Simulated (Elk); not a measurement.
# Eigenvalues along a path: Ta (fcc type)

```
cell (Å)
  0.0000 2.1268 2.1268
  2.1268 0.0000 2.1268
  2.1268 2.1268 0.0000
atom  nuclear charge  fractional position
  1  73.00  0.0000 0.0000 0.0000
```

This is a prototype cell at a chosen volume, and whether it is the ground state is a separate question.

Level of theory: DFT with PBE, scalar-relativistic, in Elk 11.2.3 (with local patches); a Γ-centred 16×16×16 k mesh, Fermi–Dirac smearing of 0.082 eV, R·Kmax = 7.5, lmax = 8, sphere radii Ta 2.60 bohr, no spin polarisation. all-electron APW+lo with Dirac cores.

This run: fcc structure.

Spin–orbit coupling is left out of the bands (the Dirac cores keep it), which matters for the heavy atoms. Elk's basis wasn't converged run by run.

Path points, in fractions of the reciprocal vectors: Γ (0.000, 0.000, 0.000), X (0.500, 0.000, 0.500), U (0.625, 0.250, 0.625), K (0.375, 0.375, 0.750), L (0.500, 0.500, 0.500), W (0.500, 0.250, 0.750). The distance column jumps between branches of the path. Levels in eV from the Fermi level; bands 5 to 17, counted from the lowest band of the run. The gap is zero.

```
# k(1/Å) point b5 b6 b7 b8 b9 b10 b11 b12 b13 b14 b15 b16 b17
0.000 Γ -19.48 -19.48 -19.48 -19.47 -19.42 -19.42 -19.42 -8.02 0.44 0.44 0.44 3.39 3.39
0.211 - -19.48 -19.47 -19.47 -19.47 -19.42 -19.42 -19.42 -7.76 0.17 0.60 0.60 3.04 3.48
0.422 - -19.47 -19.47 -19.47 -19.46 -19.43 -19.43 -19.43 -7.01 -0.52 1.08 1.08 2.14 3.75
0.633 - -19.47 -19.46 -19.46 -19.45 -19.44 -19.43 -19.43 -5.90 -1.34 1.11 1.87 1.87 4.17
0.844 - -19.46 -19.46 -19.46 -19.45 -19.44 -19.44 -19.44 -4.79 -2.12 0.48 2.93 2.93 4.67
1.055 - -19.46 -19.46 -19.45 -19.45 -19.45 -19.45 -19.43 -4.21 -2.72 0.87 4.23 4.23 5.16
1.266 - -19.47 -19.46 -19.45 -19.45 -19.45 -19.45 -19.42 -4.20 -3.10 2.05 5.54 5.61 5.61
1.477 X -19.46 -19.45 -19.45 -19.45 -19.45 -19.45 -19.41 -4.26 -3.22 2.75 5.70 6.41 6.41
1.651 - -19.46 -19.45 -19.45 -19.45 -19.45 -19.45 -19.41 -4.11 -3.11 2.26 5.23 6.28 7.03
1.825 - -19.47 -19.46 -19.45 -19.45 -19.45 -19.45 -19.42 -3.71 -2.75 1.32 4.28 5.88 8.19
1.999 U -19.46 -19.46 -19.45 -19.45 -19.45 -19.44 -19.42 -3.18 -2.28 0.40 3.33 5.31 7.08
2.904 K -19.46 -19.46 -19.45 -19.45 -19.45 -19.44 -19.42 -3.18 -2.28 0.40 3.33 5.31 7.08
3.100 - -19.47 -19.46 -19.46 -19.46 -19.45 -19.44 -19.42 -2.59 -1.95 -0.43 2.48 4.52 6.68
3.296 - -19.47 -19.46 -19.46 -19.45 -19.45 -19.43 -19.42 -2.78 -1.43 -0.97 1.93 3.65 7.05
3.491 - -19.48 -19.46 -19.46 -19.45 -19.45 -19.43 -19.43 -3.78 -1.20 -0.60 1.70 2.77 6.63
3.687 - -19.48 -19.47 -19.46 -19.45 -19.44 -19.44 -19.43 -5.00 -1.11 0.20 1.80 1.99 5.29
3.883 - -19.48 -19.47 -19.46 -19.45 -19.44 -19.43 -19.42 -6.17 -0.75 0.75 1.34 2.18 4.08
4.079 - -19.48 -19.47 -19.47 -19.46 -19.43 -19.43 -19.42 -7.15 -0.25 0.81 0.85 2.70 3.48
4.275 - -19.48 -19.48 -19.47 -19.47 -19.42 -19.42 -19.42 -7.80 0.24 0.55 0.57 3.18 3.38
4.471 Γ -19.48 -19.48 -19.48 -19.47 -19.42 -19.42 -19.42 -8.02 0.44 0.44 0.44 3.39 3.39
4.684 - -19.48 -19.47 -19.47 -19.47 -19.42 -19.42 -19.42 -7.75 0.22 0.57 0.57 3.27 3.27
4.897 - -19.48 -19.47 -19.47 -19.46 -19.43 -19.43 -19.42 -7.01 -0.28 0.82 0.82 3.12 3.12
5.110 - -19.48 -19.46 -19.46 -19.45 -19.44 -19.44 -19.42 -5.98 -0.67 0.85 0.85 3.44 3.44
5.324 - -19.48 -19.46 -19.46 -19.44 -19.44 -19.43 -19.42 -5.07 -0.55 0.59 0.59 4.32 4.32
5.537 - -19.49 -19.46 -19.46 -19.44 -19.44 -19.43 -19.41 -4.62 0.14 0.34 0.34 5.27 5.27
5.750 L -19.49 -19.47 -19.47 -19.44 -19.44 -19.42 -19.42 -4.53 0.24 0.24 0.60 5.71 5.71
5.924 - -19.49 -19.47 -19.47 -19.44 -19.44 -19.42 -19.42 -4.34 -0.16 0.40 0.58 5.64 6.01
6.098 - -19.48 -19.47 -19.47 -19.44 -19.44 -19.42 -19.42 -3.82 -0.88 0.26 0.86 5.44 6.77
6.272 - -19.47 -19.47 -19.46 -19.45 -19.44 -19.43 -19.42 -3.07 -1.60 -0.24 1.56 5.16 7.80
6.446 - -19.47 -19.46 -19.46 -19.45 -19.44 -19.44 -19.42 -2.22 -2.17 -0.70 2.15 5.14 8.56
6.620 - -19.46 -19.46 -19.46 -19.45 -19.45 -19.45 -19.42 -2.54 -1.47 -1.03 2.10 5.86 8.74
6.794 W -19.46 -19.46 -19.46 -19.45 -19.45 -19.45 -19.42 -2.67 -1.14 -1.14 1.93 6.39 9.55
6.979 - -19.46 -19.46 -19.46 -19.45 -19.45 -19.45 -19.42 -3.00 -2.02 -0.08 2.52 6.39 9.24
7.164 - -19.47 -19.46 -19.45 -19.45 -19.45 -19.45 -19.42 -3.62 -2.68 1.09 3.83 6.39 8.11
7.348 - -19.47 -19.45 -19.45 -19.45 -19.45 -19.45 -19.41 -4.09 -3.09 2.20 5.13 6.40 6.96
7.533 X -19.46 -19.45 -19.45 -19.45 -19.45 -19.45 -19.41 -4.26 -3.22 2.75 5.70 6.41 6.41
```

Time and hardware: the Elk run behind this took 25 s on one thread of Arm Neoverse V1. Launch command: `OMP_NUM_THREADS=1 elk`. The host was shared, so the time is rough.
